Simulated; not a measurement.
All numbers below come from DFT PBE, scalar-relativistic, plane waves, PAW. All cells share a 420 eV cutoff and Γ-centred k meshes spaced at most about 0.3 Å⁻¹ (about 0.25 or finer for metals, 2π included). No spin polarisation in the final relaxations.

These are static total energies at zero pressure. All come from trial cells, and lower structures may exist.

Problem. These unrelaxed guesses for SnPdS₄ are each relaxed within their symmetry. Order them by the energy at which they end, lowest first.
A.

```
Sn Pd S
1.0
     4.50469   -4.50627    0.00000
     4.50469    4.50627    0.00000
     0.00000    0.00000    3.99520
Sn Pd S
1 1 4
Direct
  0.00000 0.00000 0.00000
  0.50000 0.50000 0.50000
  0.20730 0.20730 0.50000
  0.69224 0.30776 0.00000
  0.30776 0.69224 0.00000
  0.79270 0.79270 0.50000
```

B.

```
Sn Pd S
1.0
     0.00000    4.01415    4.01415
     4.01415    0.00000    4.01415
     4.01415    4.01415    0.00000
Sn Pd S
1 1 4
Cartesian
  6.0212 6.0212 6.0212
  0.0000 0.0000 0.0000
  5.0146 5.0146 3.0137
  3.0137 5.0146 5.0146
  3.0137 3.0137 3.0137
  5.0146 3.0137 5.0146
```

C.

```
Sn Pd S
1.0
     3.98519    0.00000    0.00000
    -1.99259    3.45127    0.00000
     0.00000    0.00000    8.25821
Sn Pd S
1 1 4
Direct
  0.00000 0.00000 0.00000
  0.00000 0.00000 0.50000
  0.33333 0.66667 0.73669
  0.33333 0.66667 0.26331
  0.66667 0.33333 0.73669
  0.66667 0.33333 0.26331
```

D.

```
Sn Pd S
1.0
    -3.30135    3.30135    2.84304
     3.30135   -3.30135    2.84304
     3.30135    3.30135   -2.84304
Sn Pd S
1 1 4
Cartesian
  0.0000 0.0000 2.8430
  0.0000 0.0000 0.0000
  1.0807 4.3820 1.4215
  -1.0807 2.2207 1.4215
  4.3820 -1.0807 1.4215
  2.2207 1.0807 1.4215
```

Solution. A (ends in Cmmm, 0 meV/atom), D (ends in I422, 34 meV/atom), C (ends in P6/mmm, 0.54 eV/atom), B (ends in F-43m, 0.75 eV/atom).

A magnetic state wasn't ruled out in cells without spin, among them Cmmm, F-43m. Cells relaxed within their symmetry can be saddle points. Some candidate types were left out of the draw beforehand, so a known form may be missing.

Timing: 4 of the runs behind this (PBE cell relaxation; inputs of 6 atoms) needed 43 s to 2.5 min of wall time each, on one thread of Intel Xeon Platinum 8259CL (Skylake/Cascade Lake). Launch command: `dft run input.yaml --threads 1 --pin off --max-ram 2560MiB --backend cpu --events-out ev --progress --plain --runs-dir out`. The hosts were shared with other jobs. The program was a development build.
